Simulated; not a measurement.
Below is a relaxed structure of CrSi₆Mo₂. The cell was found from a structure generator's guess, not taken from experiment.

The calculation used an electronic-structure code, DFT PBE, scalar-relativistic, plane waves, PAW. Cutoff 420 eV, Γ-centred mesh, Gaussian smearing, no spin polarisation.

```
Cr Si Mo
1.0
    -1.59049    3.88304    4.76088
     1.59049   -3.88304    4.76088
     1.59049    3.88304   -4.76088
Cr Si Mo
1 6 2
Cartesian
  0.0000 0.0000 4.7609
  1.5905 -1.2571 3.2173
  0.0000 2.5672 4.7609
  0.0000 2.6259 1.5436
  1.5905 1.2571 3.2173
  1.5905 1.3158 0.0000
  0.0000 5.1402 1.5436
  0.0000 0.0000 7.9356
  0.0000 0.0000 1.5862
```

The zero of energy is the elements' standard structures at the same level; no fitted shifts are applied.

**Question.** What space group does it have?

**Answer.** Immm (No. 71). Conventional cell: a = 3.181 Å, b = 7.766 Å, c = 9.522 Å. Cr has 10 Si at 2.55–2.57 Å, 2 Mo at 3.17 Å and 2 Cr at 3.18 Å; Si on a site of symmetry m has 5 Si at 2.51–2.68 Å, 2 Cr at 2.55 Å, 3 Mo at 2.60–2.63 Å and 4 Si at 3.09–3.22 Å; around Si on a site of symmetry m2m lie 1 Cr at 2.57 Å, 5 Si at 2.57–2.63 Å, 4 Mo at 2.60 Å and 4 Si at 3.18–3.22 Å; around Mo lie 10 Si at 2.60–2.63 Å, 3 Mo at 3.17–3.18 Å and 1 Cr at 3.17 Å.

**Question.** How far does it lie from the elements in energy?

**Answer.** −0.44 eV/atom. A negative formation energy is needed for stability but isn't enough: competing phases decide.

**Question.** Is it a metal?

**Answer.** Yes, bands cross the Fermi level on the 12×12×12 mesh.

The last run used a 12×12×12 mesh for its 9-atom cell and Gaussian smearing of 0.10 eV. Trial moments died out on the coarse mesh, so the last step has no spin; another magnetic start might hold. A later test with randomly moved atoms came back to the same energy, though modes that don't fit the test's cell weren't probed.

Wall time of the runs with 9 atoms in the input, where recorded: PBE single point (2 runs), 1.7 to 8 s each; PBE cell relaxation, 23 s. They ran on 4 threads of AMD EPYC 9R45 (Zen 5). Launch command: `dft run input.yaml --threads 4 --pin off --max-ram 8192MiB --backend cpu --events-out ev --progress --plain --runs-dir out`. Each time covers all that its run computed. The hosts were shared with other jobs. The program was a development build.
